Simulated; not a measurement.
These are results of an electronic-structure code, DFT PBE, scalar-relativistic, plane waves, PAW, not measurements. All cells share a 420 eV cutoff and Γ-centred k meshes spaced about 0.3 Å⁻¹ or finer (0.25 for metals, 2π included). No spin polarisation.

A search over trial structures of SiGe₃Pt gave this relaxed cell.

```
CELL_PARAMETERS angstrom
4.05771 0.00000 0.00000
-2.02886 3.51408 0.00000
0.00000 0.00000 7.63419
ATOMIC_POSITIONS crystal
Si 0.00000 0.00000 0.44835
Ge 0.66667 0.33333 0.54466
Ge 0.66667 0.33333 0.87986
Ge 0.00000 0.00000 0.12576
Pt 0.33333 0.66667 0.00137
```

Task: Is it a true minimum?

Result: As far as tested, yes. The phonons on a 2×2×1 q mesh of the computed 5-atom cell show no imaginary mode. (Phonon run: 12×12×4 k mesh, Gaussian smearing of 0.10 eV.) After random moves of the atoms it relaxes back. The optical modes at Γ run from 48 to 365 cm⁻¹. Si has 4 Ge at 2.46 Å; Ge on its first site has 3 Si at 2.46 Å and 1 Ge at 2.56 Å; Ge on its second site is surrounded by 3 Pt at 2.52 Å, 1 Ge at 2.56 Å and 3 Ge at 3.00 Å; Pt has 6 Ge at 2.52–2.53 Å; 1 more site not described.

Spin–orbit coupling, which can matter for Pt, is left out. Phonons of metals hang on the k mesh and the smearing.

Wall time of the runs, where recorded: PBE cell relaxation (5 atoms), 2.9 min on one thread; PBE phonon run, 19 min on 3 threads. They ran on Intel Xeon at 2.5 GHz (Skylake/Cascade Lake). This isn't a like-for-like benchmark. The hosts were shared, and the program was a development build.
